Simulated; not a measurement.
CuS:

```
Cu S
1.0
     1.71777    2.97527    0.00000
    -5.15332    2.97527    0.00000
     0.00000    0.00000    3.35293
Cu S
2 2
Direct
  0.00000 0.00000 0.00000
  0.50000 0.50000 0.00000
  0.50000 0.83333 0.50000
  0.00000 0.33333 0.50000
```

Measurements of this composition are mostly on another form, of space group No. 194.

The cell isn't the ideal one: another cell of the same crystal, with 4 atoms.

Base run:

```yaml
Program: an electronic-structure code
Functional: PBEsol
Potentials_or_basis: built-in PAW
Cutoff: "420 eV (not typed: the program's choice for these potentials)"
k_mesh: 6 × 3 × 6
Occupations: gaussian, width 0.05 eV
Spin: collinear spin, antiferromagnetic start
Starting_moments: "[0.6, -0.6, 0.0, 0.0] μB"
Hubbard_terms: Cu d U = 4 eV
```

Its results: band gap on the k mesh none (metal or under the smearing width); pressure -12.5 GPa; net moment 0.00 μB per cell; largest force 0.005 eV/Å.

Q: The run is repeated on the same cell with these changes: hubbard terms from Cu d U = 4 eV to Cu d U = 7 eV. What comes out?

A: Band gap on the k mesh none (metal or under the smearing width); pressure -11.2 GPa; net moment 0.00 μB per cell; largest force 0.015 eV/Å.

Caveats: the magnetic or orbital state may not be the lowest; the PAW data sets come from PBE, with cores solved anew for the run's functional, which leaves a small shift of forces and pressure; the starting moments weren't kept.

Timing: of two timed runs behind this (PBEsol+U single point; inputs of 4 atoms), the shorter needed 5.4 s of wall time and the longer 6 s, on 2 threads of Arm Neoverse V2. Launch command: `dft run input.yaml --threads 2 --pin off --max-ram 5632MiB --backend cpu --events-out ev --progress --plain --runs-dir out`. The hosts were shared with other jobs. The program was a development build.
